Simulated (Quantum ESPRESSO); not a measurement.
Wanted: the native input for a Quantum ESPRESSO 7.5 run.

* Task: relaxation of the atoms
* Functional: PBE
* Potentials or basis: SSSP 1.3 efficiency PBE
* Cutoff: 748 eV
* Density cutoff: 5987 eV
* k mesh: 8 × 8 × 1
* Occupations: gaussian, width 0.05 eV
* Spin: no spin polarisation
* Mixing beta: 0.5
* Most SCF iterations: 120
* SCF threshold: 2.4e-09 Ry
* Most ionic steps: 40
* Forc conv thr: 0.0004 Ry/bohr
* Etot conv thr: 1e-05 Ry
* Ion dynamics: bfgs

The system is Si5Cl, a slab with vacuum.

```
Cl Si
1.0
     3.86780    0.00000    0.00000
    -1.93390    3.34962    0.00000
     0.00000    0.00000   30.12171
Cl Si
2 10
Direct
  0.33333 0.66667 0.78421
  0.33333 0.66667 0.21579
  0.00000 0.00000 0.72279
  0.33333 0.66667 0.69658
  0.33333 0.66667 0.61795
  0.66667 0.33333 0.59174
  0.66667 0.33333 0.51311
  0.00000 0.00000 0.48689
  0.00000 0.00000 0.40826
  0.33333 0.66667 0.38205
  0.33333 0.66667 0.30342
  0.66667 0.33333 0.27721
```

One way to write it, as run:

pw.in

```
&CONTROL
  calculation = 'relax'
  prefix = 'pwscf'
  outdir = './tmp'
  pseudo_dir = './pseudo'
  tprnfor = .true.
  disk_io = 'low'
  nstep = 40
  forc_conv_thr = 0.0004
  etot_conv_thr = 1d-05
/
&SYSTEM
  ibrav = 0
  nat = 12
  ntyp = 2
  ecutwfc = 55
  ecutrho = 440
  nbnd = 37
  occupations = 'smearing'
  smearing = 'gaussian'
  degauss = 0.00367493
/
&ELECTRONS
  conv_thr = 2.4d-09
  electron_maxstep = 120
  mixing_beta = 0.5
/
&IONS
  ion_dynamics = 'bfgs'
/
ATOMIC_SPECIES
Cl    35.4500 cl_pbe_v1.4.uspp.F.UPF
Si    28.0850 Si.pbe-n-rrkjus_psl.1.0.0.UPF
CELL_PARAMETERS angstrom
   3.8678033800    0.0000000000    0.0000000000
  -1.9339016900    3.3496159900    0.0000000000
   0.0000000000    0.0000000000   30.1217050100
ATOMIC_POSITIONS crystal
Cl     0.3333333300    0.6666666700    0.7842087600
Si     0.0000000000    0.0000000000    0.7227912600
Si     0.3333333300    0.6666666700    0.6965805200
Si     0.3333333300    0.6666666700    0.6179483100
Si     0.6666666700    0.3333333300    0.5917375800
Si     0.6666666700    0.3333333300    0.5131053700
Si     0.0000000000    0.0000000000    0.4868946300
Si     0.0000000000    0.0000000000    0.4082624200
Si     0.3333333300    0.6666666700    0.3820516900
Si     0.3333333300    0.6666666700    0.3034194800
Si     0.6666666700    0.3333333300    0.2772087400
Cl     0.3333333300    0.6666666700    0.2157912400
K_POINTS automatic
8 8 1 0 0 0
```

Potentials or basis: SSSP 1.3 efficiency PBE.

The run is started by

```bash
$ OMP_NUM_THREADS=1 mpirun -n 4 pw.x -nk 2 -in pw.in > pw.out
```

Results of the run:

```yaml
Energy_gained_by_relaxing: 11.7 meV/atom
Ionic_steps: 12
Largest_force_after_relaxing: 0.008 eV/Å
Band_gap_on_the_k_mesh: 0.41 eV, indirect (least direct gap 0.87 eV)
```

It took 14 min on 4 MPI ranks on Arm Neoverse V1, with other jobs on the host, peak memory 2.1 GiB a rank.
